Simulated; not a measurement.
# How the conductance of Os/LiF/Pt changes with thickness, part 4 of 6

Aim: the conductance of Os/LiF/Pt junctions as the barrier thickens. The lower electrode is Os hcp(0001), the upper one Pt fcc(111); the barrier is LiF rock salt(111) (F and F faces). In the first transport cell, after relaxation, the nearest pair of electrode and barrier is Os–F at 2.07 Å, along the normal, at the lower face and Pt–F at 2.15 Å, along the normal, at the upper one. All share a net of side 2.75 Å, which strains the lower electrode by +0.0 %, the upper one by -2.0 % and the barrier by -4.5 %, against typed lattice constants near PBE's. The first steps treat the bulk electrodes alone.

PBE DFT, plane waves, PAW files (the session's first sound run).

So far, transmission at the Fermi level (a spin, zone mean): step 5 (the open system: T(E)) 7.7e-8. Also channels of the lower lead: step 5 1.23.

## (6) Conductance, atomic planes in the barrier 5, gap between the electrodes 8.86 Å

Level of this step: PBE DFT, plane waves, PAW files; ballistic transmission by layer matching between semi-infinite leads.

System of this step: Os/LiF/Pt. The cell holds 24 atoms: 11 Os, 3 F, 2 Li and 8 Pt. Cell: a = 2.750 Å, b = 2.750 Å, c = 60.970 Å, α = 90.0°, β = 90.0°, γ = 120.0°. Regions: left electrode, 11 atoms (11 Os); barrier, 5 atoms (3 F and 2 Li); right electrode, 8 atoms (8 Pt). Vacuum lies along c.

The conductance needs T(E) within ten thermal energies of the Fermi level, on steps under 1.5 kT, and a finer mesh (36×36), since the current can rest on few wavevectors.

The input, input.yaml:

```yaml
crystal:
  lattice:
    - [2.75, 0.0, 0.0]
    - [-1.375, 2.3815698604, 0.0]
    - [0.0, 0.0, 60.9697106983]
  atoms:
    - { symbol: Os, position: [0.0, 0.0, 0.1148111073] }
    - { symbol: Os, position: [0.33333333, 0.66666667, 0.150504035] }
    - { symbol: Os, position: [0.0, 0.0, 0.1861969627] }
    - { symbol: Os, position: [0.33333333, 0.66666667, 0.2218898903] }
    - { symbol: Os, position: [0.0, 0.0, 0.257582818] }
    - { symbol: Os, position: [0.33333333, 0.66666667, 0.2932757457] }
    - { symbol: Os, position: [0.0, 0.0, 0.3289686733] }
    - { symbol: Os, position: [0.33333333, 0.66666667, 0.364661601] }
    - { symbol: Os, position: [0.0, 0.0, 0.4003545287] }
    - { symbol: Os, position: [0.33333333, 0.66666667, 0.4360474563] }
    - { symbol: Os, position: [0.0, 0.0, 0.4701862807] }
    - { symbol: F, position: [0.0, 0.0, 0.5041470722] }
    - { symbol: Li, position: [0.33333333, 0.66666667, 0.5234669022] }
    - { symbol: F, position: [0.66666667, 0.33333333, 0.5422126139] }
    - { symbol: Li, position: [0.0, 0.0, 0.5629118807] }
    - { symbol: F, position: [0.33333333, 0.66666667, 0.5802838554] }
    - { symbol: Pt, position: [0.33333333, 0.66666667, 0.6155488087] }
    - { symbol: Pt, position: [0.66666667, 0.33333333, 0.6537947383] }
    - { symbol: Pt, position: [0.0, 0.0, 0.6923604307] }
    - { symbol: Pt, position: [0.33333333, 0.66666667, 0.7309261231] }
    - { symbol: Pt, position: [0.66666667, 0.33333333, 0.7694918155] }
    - { symbol: Pt, position: [0.0, 0.0, 0.8080575079] }
    - { symbol: Pt, position: [0.33333333, 0.66666667, 0.8466232003] }
    - { symbol: Pt, position: [0.66666667, 0.33333333, 0.8851888927] }
kpoints:
  mp_grid: { grid: [12, 12, 1] }
scf:
  occupations: { method: fermi_dirac, width: 0.1 }
  max_iter: 150
hamiltonian:
  xc: pbe
output:
  transmission:
    kmesh: [36, 36]
    e_range: [-0.26, 0.27]
    de: 0.0375
    leads: [[4, 6], [20, 21]]
```

Run with:

```
$ dft run input.yaml --threads 4 --pin off --max-ram 10240MiB --backend cpu --events-out ev --progress --plain --runs-dir out
```

Numbers of over 12 decimals in the logs are rounded to 6 here.

Log:

```text
[...]
Crystal: 24 atoms, lattice volume = 399.310 Å³
Basis set: ecut = 420 eV, 7829 PW (Γ)
Bands: 209, of which v1, the nominal top of the filled ones, is band 174 counted from 1 (173 counted from 0)
Symmetry: 6 space group operations
[...]
k-points: 19 of 144 (time reversal used)
[...]
SCF iter   1: F=—  HF=-228251.804313 eV  |F-HF|=—  |Δ(HF+E_count)|=         —  Δρ=1.32e-2  dr2=5.25e1  ethr=1.77e-3  ⟨swp⟩=6.9  Hψ=15065  notcnv=0  defer=83
[...]
SCF iter  11: F=-228251.697762 eV  HF=-228251.697762 eV  |F-HF|=8.03e-8  |Δ(HF+E_count)|=  1.75e-10  Δρ=1.81e-6  dr2=8.44e-8  ethr=2.88e-11  ⟨swp⟩=11.7  Hψ=13275  notcnv=0
SCF 1 converged in 11 iterations: F = -228251.697762 eV  dr2 = 8.44e-8
[...]
transmission: 686 of 6858 steps passed
transmission: 1372 of 6858 steps passed
[...]
transmission: 6858 of 6858 steps passed
SCF converged after 11 iterations
Free energy (F): -228251.697762 eV
[...]
Internal energy: -228251.025006 eV  (E = F + TS)
E sigma→0 (E₀):  -228251.361384 eV
Entropy (-TS):   -0.672757 eV (-28.032 meV/atom)
Fermi energy:    16.379927 eV
[...]
--- Band table (eV; the first three rows and the last of 19) ---
  k-point 0: bands = [... 170 lower, 15.0781, 15.2030, 15.2030, 15.3109, 15.3109, 15.5291, 15.5291, 15.7587, ... 31 higher]
  k-point 1: bands = [... 170 lower, 14.9743, 15.1974, 15.2095, 15.2114, 15.2131, 15.2907, 15.3987, 15.5318, ... 31 higher]
  k-point 2: bands = [... 170 lower, 14.9597, 14.9697, 15.0458, 15.0589, 15.1956, 15.2927, 15.4164, 15.4998, ... 31 higher]
  k-point 18: bands = [... 170 lower, 16.3888, 16.8694, 17.2632, 17.5905, 17.8165, 17.8392, 17.8770, 17.9095, ... 31 higher]
--- Transmission ---
  basis      : 55 plane waves across, 54 finite elements along
  points     : 127, standing for a mesh of 36 x 36
  filling    : by the input's occupations and mesh, since the crystals that have channels conduct as metals do. If one of these is a semiconductor, that mesh has misplaced its level
[...]
filled         : 0.2 meV under the level at which it is neutral
    channels       : 1.195216e0 a spin
    conductance    : 1.4185e15 S/m² at 300 K; may be off by some 0.0 % by where its bands' edges are placed, 3.1 % from the k-mesh, 0.0 % from the distance to neutral
    slowest decay  : 0.0398 /Å at (0.3056, 0.0000)
[...]
filled         : 26.1 meV over the level at which it is neutral
    channels       : 1.384259e0 a spin
[...]
slowest decay  : 0.1171 /Å at (0.3611, 0.2778)
  junction   : crystal 0 to crystal 1, 17.49 to 45.04 Å
    transmission   : 8.986409e-5 a spin
    conductance    : 1.1558e11 S/m² at 300 K (8.7449e10 on every other point, 1.1606e11 on every other energy)
    error estimate : 0.4 % from the energy spacing and 67.8 % from band edges of the leads and from resonances (wavevectors taken as independent; lower de), 27.4 % from the k-mesh, 60.3 % from the steps of its leads' Hamiltonians or their offsets (lay more layers), 5.6 % from the distance to neutral
    resistance     : 8.6511e0 Ω µm² beyond half of each lead's own
```

Wall time 3.4 min (4 threads of Arm Neoverse V1, shared host); peak memory 2.5 GiB.

Numbers from this step:

```
free energy                                         : -228251.6978 eV
Fermi energy                                        : 16.38 eV
transmission at the Fermi level (a spin, zone mean) : 8.99e-5
channels of the lower lead                          : 1.195
channels of the upper lead                          : 1.384
ballistic conductance of the lower lead             : 1.42e15 S/m²
potential step in the upper lead                    : 7.1 meV
ballistic conductance of the upper lead             : 1.65e15 S/m²
junction conductance                                : 1.16e11 S/m²
error estimates by source, in the log's order       : 0.4, 67.8, 27.4, 60.3, 5.6 %
resistance-area product beyond the leads            : 8.651 Ω um²
```

One spin. The transmission, zone mean by energy, zero at the Fermi level:

| energy (eV) | transmission, zone mean |
| --- | --- |
| -0.260 | 9.8e-5 |
| -0.223 | 1.4e-4 |
| -0.185 | 3.4e-4 |
| -0.147 | 1.0e-4 |
| -0.110 | 9.4e-5 |
| -0.072 | 9.1e-5 |
| -0.035 | 8.2e-5 |
| 0.003 | 9.0e-5 |
| 0.040 | 1.1e-4 |
| 0.077 | 1.4e-4 |
| 0.115 | 1.5e-4 |
| 0.152 | 1.7e-4 |
| 0.190 | 1.8e-4 |
| 0.228 | 2.0e-4 |
| 0.265 | 2.5e-4 |

One spin. Open channels, zone mean against energy, zero at the Fermi level:

| energy (eV) | lower lead | upper lead |
| --- | --- | --- |
| -0.260 | 1.23 | 1.85 |
| -0.223 | 1.21 | 1.81 |
| -0.185 | 1.21 | 1.82 |
| -0.147 | 1.21 | 1.76 |
| -0.110 | 1.26 | 1.69 |
| -0.072 | 1.21 | 1.59 |
| -0.035 | 1.21 | 1.49 |
| 0.003 | 1.20 | 1.38 |
| 0.040 | 1.20 | 1.28 |
| 0.077 | 1.19 | 1.18 |
| 0.115 | 1.19 | 1.11 |
| 0.152 | 1.17 | 1.07 |
| 0.190 | 1.15 | 1.06 |
| 0.228 | 1.21 | 0.963 |
| 0.265 | 1.26 | 0.947 |

Transmission over k1 and k2. At 0.0025 eV from the Fermi level.

Values in units of 1e-4, 12 rows by 16 columns, each cell a mean:
```
5.4 1.6 0.5 0.9 0.2 0.4 0.7 1.4 3.3 4.7 0.7 0.3 0.4 0.4 0.4 2.5
0.3 0.5 0.1 0.3 0.0 0.1 0.2 0.2 0.2 0.5 0.3 0.3 0.3 0.1 0.3 0.3
0.4 0.7 0.2 0.7 1.2 0.6 0.7 1.1 0.7 0.6 0.5 0.4 0.3 0.3 0.4 0.4
0.5 0.2 0.0 0.8 1.2 1.3 1.1 1.3 1.3 0.9 0.2 0.0 0.5 0.4 0.3 0.3
2.5 0.7 0.1 0.6 0.9 1.3 1.0 0.8 1.1 1.1 0.7 0.5 0.2 0.8 2.0 3.0
4.1 0.9 0.1 0.8 1.3 1.3 0.8 0.1 0.1 0.8 1.3 1.3 0.8 0.2 0.6 3.4
5.0 3.8 0.4 0.4 1.1 1.1 1.2 0.7 0.2 0.5 1.2 1.2 1.1 0.4 0.5 1.4
0.6 0.8 0.3 0.8 0.0 0.3 0.7 1.3 1.2 1.1 1.3 1.2 0.6 0.2 0.3 0.6
0.3 0.3 0.3 0.4 0.2 0.0 0.4 1.2 1.3 1.0 1.0 1.3 1.2 0.4 0.0 0.2
0.3 0.4 0.1 0.3 0.4 0.6 0.8 0.3 0.6 0.7 0.3 0.7 0.6 0.1 0.7 0.7
2.6 0.2 0.3 0.3 0.4 0.2 2.1 1.3 0.1 0.6 0.2 0.0 0.2 0.7 0.2 0.8
3.8 3.6 0.3 0.3 0.3 0.3 3.7 3.3 4.3 2.9 0.5 0.4 0.5 0.4 2.3 4.4
```
Columns: k1 (b1) from -0.5 to 0.472; rows upwards: k2 (b2) from -0.5 to 0.472.

G = 1.2e11 S/m² (1/G = 8.65 Ω µm²). Apart from band edges and resonances, the largest error estimate is 60 %, from the leads' potential steps. For edges and narrow resonances that could lie between the energies solved the program puts 68 %, while dropping every other energy moves G by 0.4 %. In the worse lead the potential repeats within 51 meV, which the program flags as too much for a lead, so G carries that doubt. By hand, Landauer's formula with T at one energy: G = (e²/h) ΣT / A = 3.874e-5 S × 1.8e-4 / 6.549 Å² = 1.1e11 S/m², with T summed over both spins. The printed value averages T over the Fermi window and is 1.1 times this.

## (7) Conductance on a fine mesh, atomic planes in the barrier 7, gap between the electrodes 11.25 Å

System of this step: Os/LiF/Pt. The cell holds 26 atoms: 11 Os, 4 F, 3 Li and 8 Pt. Cell: a = 2.750 Å, b = 2.750 Å, c = 63.356 Å, α = 90.0°, β = 90.0°, γ = 120.0°. Regions: left electrode, 11 atoms (11 Os); barrier, 7 atoms (4 F and 3 Li); right electrode, 8 atoms (8 Pt). Vacuum lies along c.

Barrier layers are added or taken out in the middle, and the relaxed faces stay.

The input, input.yaml:

```yaml
crystal:
  lattice:
    - [2.75, 0.0, 0.0]
    - [-1.375, 2.3815698604, 0.0]
    - [0.0, 0.0, 63.3560458831]
  atoms:
    - { symbol: Os, position: [0.0, 0.0, 0.1104866931] }
    - { symbol: Os, position: [0.33333333, 0.66666667, 0.1448352299] }
    - { symbol: Os, position: [0.0, 0.0, 0.1791837667] }
    - { symbol: Os, position: [0.33333333, 0.66666667, 0.2135323035] }
    - { symbol: Os, position: [0.0, 0.0, 0.2478808403] }
    - { symbol: Os, position: [0.33333333, 0.66666667, 0.2822293771] }
    - { symbol: Os, position: [0.0, 0.0, 0.3165779139] }
    - { symbol: Os, position: [0.33333333, 0.66666667, 0.3509264508] }
    - { symbol: Os, position: [0.0, 0.0, 0.3852749876] }
    - { symbol: Os, position: [0.33333333, 0.66666667, 0.4196235244] }
    - { symbol: Os, position: [0.0, 0.0, 0.4524764939] }
    - { symbol: F, position: [0.0, 0.0, 0.4851581363] }
    - { symbol: Li, position: [0.33333333, 0.66666667, 0.5037502758] }
    - { symbol: F, position: [0.66666667, 0.33333333, 0.5217899215] }
    - { symbol: Li, position: [0.0, 0.0, 0.5415658492] }
    - { symbol: F, position: [0.33333333, 0.66666667, 0.5594269014] }
    - { symbol: Li, position: [0.66666667, 0.33333333, 0.5793750097] }
    - { symbol: F, position: [0.0, 0.0, 0.5960926609] }
    - { symbol: Pt, position: [0.0, 0.0, 0.6300293431] }
    - { symbol: Pt, position: [0.33333333, 0.66666667, 0.6668347218] }
    - { symbol: Pt, position: [0.66666667, 0.33333333, 0.7039478193] }
    - { symbol: Pt, position: [0.0, 0.0, 0.7410609168] }
    - { symbol: Pt, position: [0.33333333, 0.66666667, 0.7781740143] }
    - { symbol: Pt, position: [0.66666667, 0.33333333, 0.8152871119] }
    - { symbol: Pt, position: [0.0, 0.0, 0.8524002094] }
    - { symbol: Pt, position: [0.33333333, 0.66666667, 0.8895133069] }
kpoints:
  mp_grid: { grid: [12, 12, 1] }
scf:
  occupations: { method: fermi_dirac, width: 0.1 }
  max_iter: 150
hamiltonian:
  xc: pbe
output:
  transmission:
    kmesh: [36, 36]
    e_range: [-0.26, 0.27]
    de: 0.0375
    leads: [[4, 6], [22, 23]]
```

Log:

```text
[...]
Crystal: 26 atoms, lattice volume = 414.939 Å³
Basis set: ecut = 420 eV, 8125 PW (Γ)
Bands: 215, of which v1, the nominal top of the filled ones, is band 179 counted from 1 (178 counted from 0)
Symmetry: 6 space group operations
[...]
k-points: 19 of 144 (time reversal used)
[...]
SCF iter   1: F=—  HF=-229267.929962 eV  |F-HF|=—  |Δ(HF+E_count)|=         —  Δρ=1.29e-2  dr2=6.05e1  ethr=1.77e-3  ⟨swp⟩=6.8  Hψ=15160  notcnv=0  defer=99
[...]
SCF iter  11: F=-229267.825171 eV  HF=-229267.825171 eV  |F-HF|=7.56e-8  |Δ(HF+E_count)|=   1.29e-8  Δρ=2.12e-6  dr2=8.16e-8  ethr=2.80e-11  ⟨swp⟩=11.5  Hψ=13819  notcnv=0
SCF 1 converged in 11 iterations: F = -229267.825171 eV  dr2 = 8.16e-8
[...]
transmission: 726 of 7239 steps passed
transmission: 1451 of 7239 steps passed
[...]
transmission: 7239 of 7239 steps passed
SCF converged after 11 iterations
Free energy (F): -229267.825171 eV
[...]
Internal energy: -229267.152432 eV  (E = F + TS)
E sigma→0 (E₀):  -229267.488801 eV
Entropy (-TS):   -0.672738 eV (-25.875 meV/atom)
Fermi energy:    15.934363 eV
[...]
--- Band table (eV; the first three rows and the last of 19) ---
  k-point 0: bands = [... 175 lower, 14.6308, 14.7579, 14.7579, 14.8650, 14.8650, 15.0840, 15.0840, 15.3127, ... 32 higher]
  k-point 1: bands = [... 175 lower, 14.5290, 14.7517, 14.7644, 14.7656, 14.7681, 14.8443, 14.9537, 15.0867, ... 32 higher]
  k-point 2: bands = [... 175 lower, 14.5139, 14.5253, 14.5994, 14.6133, 14.7504, 14.8470, 14.9702, 15.0555, ... 32 higher]
  k-point 18: bands = [... 175 lower, 15.9464, 16.4232, 16.8177, 17.1443, 17.3708, 17.3936, 17.4314, 17.4637, ... 32 higher]
--- Transmission ---
  basis      : 55 plane waves across, 57 finite elements along
  points     : 127, standing for a mesh of 36 x 36
[...]
filled         : 0.2 meV under the level at which it is neutral
    channels       : 1.195216e0 a spin
[...]
slowest decay  : 0.0398 /Å at (0.3056, 0.0000)
[...]
filled         : 26.0 meV over the level at which it is neutral
    channels       : 1.388889e0 a spin
[...]
slowest decay  : 0.1170 /Å at (0.3611, 0.2778)
  junction   : crystal 0 to crystal 1, 17.49 to 47.43 Å
    transmission   : 3.626096e-6 a spin
[...]
resistance     : 2.1985e2 Ω µm² beyond half of each lead's own
```

Wall time 3.6 min (4 threads); peak memory 2.6 GiB; 13 min of CPU time.

Numbers from this step:

| Quantity | Value |
| --- | --- |
| free energy | -229267.8252 eV |
| Fermi energy | 15.93 eV |
| transmission at the Fermi level (a spin, zone mean) | 3.63e-6 |
| channels of the upper lead | 1.389 |
| potential step in the upper lead | 7.2 meV |
| junction conductance | 4.55e9 S/m² |
| error estimates by source, in the log's order | 2.9, 2.4, 36.7, 48.9, 6.2 % |
| resistance-area product beyond the leads | 219.8 Ω um² |

One spin. Table of transmission, zone mean by energy, zero at the Fermi level:

| energy (eV) | transmission, zone mean |
| --- | --- |
| -0.260 | 3.7e-6 |
| -0.223 | 5.9e-6 |
| -0.185 | 1.0e-5 |
| -0.147 | 3.9e-6 |
| -0.110 | 3.9e-6 |
| -0.072 | 3.6e-6 |
| -0.035 | 3.1e-6 |
| 0.003 | 3.6e-6 |
| 0.040 | 4.6e-6 |
| 0.077 | 5.5e-6 |
| 0.115 | 5.9e-6 |
| 0.152 | 6.2e-6 |
| 0.190 | 6.7e-6 |
| 0.228 | 7.3e-6 |
| 0.265 | 1.0e-5 |

One spin. Table of open channels, zone mean by energy, zero at the Fermi level:

| energy (eV) | lower lead | upper lead |
| --- | --- | --- |
| -0.260 | 1.23 | 1.85 |
| -0.223 | 1.21 | 1.82 |
| -0.185 | 1.21 | 1.82 |
| -0.147 | 1.21 | 1.76 |
| -0.110 | 1.26 | 1.69 |
| -0.072 | 1.21 | 1.59 |
| -0.035 | 1.21 | 1.49 |
| 0.003 | 1.20 | 1.39 |
| 0.040 | 1.20 | 1.28 |
| 0.077 | 1.19 | 1.18 |
| 0.115 | 1.19 | 1.11 |
| 0.152 | 1.17 | 1.07 |
| 0.190 | 1.15 | 1.06 |
| 0.228 | 1.21 | 0.963 |
| 0.265 | 1.26 | 0.947 |

Transmission over k1 and k2. At 0.0025 eV from the Fermi level.

Ten even steps from '_' (0.00 × 1e-5) to '@' (6.53 × 1e-5), each cell a mean:
```
::--::::________________________::..--::__**..______________________==::
##::____________________________________::%%..________________________::
________________________________________________________________________
________________________________________________________________________
________________________________________________________________________
________________________________________________________________________
________________________________________________________________________
________________________________________________________________________
++________________________________________________________________**==--
::::______________________________________________________________==..::
----..______________________________________________________________::--
::::....______________________________________________________________--
##====%%______________________________________________________________..
____..__________________________________________________________________
________________________________________________________________________
________________________________________________________________________
________________________________________________________________________
________________________________________________________________________
________________________________________________________________________
++____________________________++::____________________________________..
::==::______________________..##__::::__..__________________________::--
--::::##______________________@@__--==::..##______________________%%..--
```
Columns: k1 (b1) from -0.5 to 0.472; rows upwards: k2 (b2) from -0.5 to 0.472.

G = 4.5e9 S/m² (1/G = 220 Ω µm²), 0.039 times the step before of this kind. The largest error estimate is 49 %, from the leads' potential steps. In the worse lead the potential repeats within 51 meV, which the program flags as too much for a lead, so G carries that doubt.

(Continued in part 5 of 6.)

[Logs are printed without paths, hosts, clocks, repeated set-up lines and the standing remarks that a program may print on its own settings, such as how far it seeks lower states.]

[Hosts, paths, dates, database ids (printed as entryN), source tags and the programs' standing remarks are cut or masked in the printed files.]
